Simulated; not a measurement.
# KFePb: reading a single point

```xyz
6
Lattice="2.0077 3.4898 0.0063 -2.0271 3.5010 0.0108 -0.0137 0.0297 12.0755" Properties=species:S:1:pos:R:3 pbc="T T T"
K     0.0127    2.3329    8.5297
K    -0.0135    4.6895    2.3833
Pb    1.9208    3.4384   12.0759
Pb   -0.0192    0.0811    6.0319
Fe   -0.0364    2.3069    4.7869
Fe   -0.0167    4.5699   10.8020
```

Single point with PBEsol, non-collinear spin. Cutoff 420 eV, PAW datasets, 5×5×2 (shifted by 0, 0.5, 0 steps) k mesh, methfessel-paxton filling (width 0.0121 eV).

Magnetic state (reached from a saved solution, and it need not be the lowest): Fe5 along (0.65, -0.24, 0.72), Fe6 along (-0.65, 0.24, -0.72).

Problem. Is it stable against the elements?

Solution. 0.81 eV an atom against the elements' usual phases (free molecules for gases, crystals otherwise, with no correction for O₂ or N₂), so at this geometry it isn't bound against them. Relaxing would lower it.

Problem. How large are the moments?

Solution. Fe5 2.62, Fe6 2.63 μB of spin moment in small spheres round the atoms, which read low; net size 0.05 μB a cell.

Problem. Where is the largest force?

Solution. The largest is on Pb3: 1.07 eV/Å, components (0.37, -0.10, -1.00). It makes 81° with the line to a nearest neighbour, Fe6 at 2.58 Å.

Problem. What happens at the Fermi level?

Solution. It is a metal, with about 6.7 states/eV a cell as the mean within 0.25 eV of the Fermi level, mostly Fe d (70 %) and Pb p (18 %).

Origin: a cell with some sites substituted, so it need not be a known compound. Caveats: the k mesh is coarse if the cell is a metal.

Run time: the run behind this (6 atoms in its input) needed 99 s on 2 threads (processor not recorded). The program was a development build.
